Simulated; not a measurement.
Field gradients at the nuclei in BaLa₂In₂O₇

The cell is a COD entry, its atoms then relaxed with PBE in this cell.

```cif
data_BaLa2In2O7
_symmetry_space_group_name_H-M 'P4_2/mnm'
_symmetry_Int_Tables_number 136
_cell_length_a 5.9141
_cell_length_b 5.9141
_cell_length_c 20.8310
_cell_angle_alpha 90.000
_cell_angle_beta 90.000
_cell_angle_gamma 90.000
loop_
_atom_site_label
_atom_site_type_symbol
_atom_site_symmetry_multiplicity
_atom_site_Wyckoff_symbol
_atom_site_fract_x
_atom_site_fract_y
_atom_site_fract_z
Ba Ba 4 f 0.2591 0.2591 0.0000
La La 8 j 0.2750 0.2750 0.1852
In In 8 j 0.2588 0.2588 0.3991
O21 O 4 e 0.0000 0.0000 0.1350
O25 O 8 j 0.1846 0.1846 0.2894
O33 O 4 e 0.0000 0.0000 0.4103
O37 O 8 h 0.0000 0.5000 0.1139
O45 O 4 g 0.8024 0.1976 0.0000
```

One atom of each set is listed.

Level of theory: DFT, r2SCAN, plane waves and PAW, scalar-relativistic, 500 eV cutoff, Γ-centred 4×4×1 k-points, Fermi–Dirac smearing 0.02 eV.

V_zz is the principal component of the electric field gradient with the largest magnitude, η = (V_xx − V_yy)/V_zz and C_Q = eQV_zz/h.

Ba-137: I = 3/2, Q = 236.0 mb; ¹³⁹La: I = 7/2, Q = 206.0 mb; In-113: I = 9/2, Q = 761.0 mb; O-17: I = 5/2, Q = -25.58 mb. Quadrupole moments are those of Pyykkö's year-2017 table.

Question: What field gradients does the calculation give at each kind of site?

Answer: 

```
site  atoms                                                      first shell  V_zz (10²¹ V/m²)     η  C_Q (MHz)
  Ba      4                      4 O at 2.72–2.75 Å; also 6 O at 3.16–3.23 Å            -14.77  0.28      -84.3
  La      8                                               7 O at 2.30–2.74 Å              9.39  0.91       46.8
  In      8                                               6 O at 2.11–2.37 Å              5.43  0.58      100.0
 O21      4                                   2 In at 2.14 Å, 2 La at 2.53 Å              4.87  0.39      -3.01
 O25      8                              3 La at 2.30–2.49 Å, 1 In at 2.37 Å             -1.39  0.49      0.860
 O33      4  2 In at 2.18 Å, angle 168°; also 2 La at 2.74 Å, 2 Ba at 2.75 Å              5.96  0.07      -3.69
 O37      8  2 In at 2.11 Å, angle 165°; also 2 La at 2.57 Å, 2 Ba at 3.16 Å              5.50  0.01      -3.40
 O45      4             2 In at 2.13 Å, angle 160°; also 4 Ba at 2.72–3.23 Å              7.78  0.06      -4.81
```

At O33, O37 and O45 V_zz points along the line of its two bonds (within 1°) in each case.

Without spin–orbit coupling (the program notes it for Ba, In and La) the gradients can shift by some per cent, and by up to a factor of two, as the program warns.

Time and hardware: the run behind this (48 atoms in its input) needed 4.8 min of wall time on one thread of Intel Xeon Platinum 8175M (Skylake/Cascade Lake). The command was `dft run input.yaml --threads 1 --pin off --max-ram 3072MiB --backend cpu --events-out ev --progress --plain --runs-dir out`. The host was shared, so the time is rough. The program was a development build.
